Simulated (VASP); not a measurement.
NaS: single point with PBE

NaS:

```
Na S
1.0
     0.00000    2.76586    2.76586
     2.76586    0.00000    2.76586
     2.76586    2.76586    0.00000
Na S
1 1
Direct
  0.00000 0.00000 0.00000
  0.25000 0.25000 0.25000
```

The cell was built by a generator and needn't be a form met in nature.

* Program: VASP 6.6.1
* Task: single point
* Functional: PBE
* Potentials or basis: VASP PAW PBE potentials, release 64 (Na_pv, S)
* Cutoff: 520 eV
* k mesh: 8 × 8 × 8
* Occupations: fermi-dirac, width 0.1 eV
* Spin: no spin polarisation

```json
{
  "Pressure": "16.7 GPa",
  "Band gap on the k mesh": "none (metal or under the smearing width)"
}
```

Levels at points of the mesh, in eV from the Fermi level:
```tsv
k point	band 4	band 5	band 6	band 7	band 8	band 9	band 10	band 11
(0.00, 0.00, 0.00)	-11.20	0.27	0.27	0.27	5.42	10.41	10.41	10.41
(0.50, 0.00, 0.00)	-10.53	-2.21	0.08	0.08	7.40	9.53	9.53	9.98
(0.50, 0.50, 0.00)	-10.32	-1.97	-0.41	-0.41	5.45	7.78	13.45	14.59
```

It took 9.1 s on 1 thread of AMD EPYC 9R45 (Zen 5) (shared host), peak memory 0.13 GiB.

Caveat: so large a pressure means that the cell lies far from this level's equilibrium, or that cutoff or potentials fall short.
